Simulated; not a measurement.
System: CrTe, 4 atoms in the cell.

The calculation used PBE with spin–orbit coupling, all-electron LAPW, point nucleus.

k-mesh 6×6×4 Γ-centred; Fermi–Dirac smearing of 0.1 eV; starting moments Cr1 4, Cr2 4 μB along [1, 0, 0].

```yaml
crystal:
  lattice:
    - [4.00000, 0.00000, 0.00000]
    - [-2.00000, 3.46410, 0.00000]
    - [0.00000, 0.00000, 6.25000]
  atoms:
    - { symbol: Cr, position: [0.00000, 0.00000, 0.00000] }
    - { symbol: Cr, position: [0.00000, 0.00000, 0.50000] }
    - { symbol: Te, position: [0.33333, 0.66667, 0.25000] }
    - { symbol: Te, position: [0.66667, 0.33333, 0.75000] }
```
Lattice in Å, positions in fractions of it.

Would the cell expand or shrink if it were free to relax?

The pressure is 3.58 GPa, so at these settings the cell is compressed and would expand.

The k-mesh is modest, so these values aren't fully converged in k. One magnetic order was tried; another may lie lower.
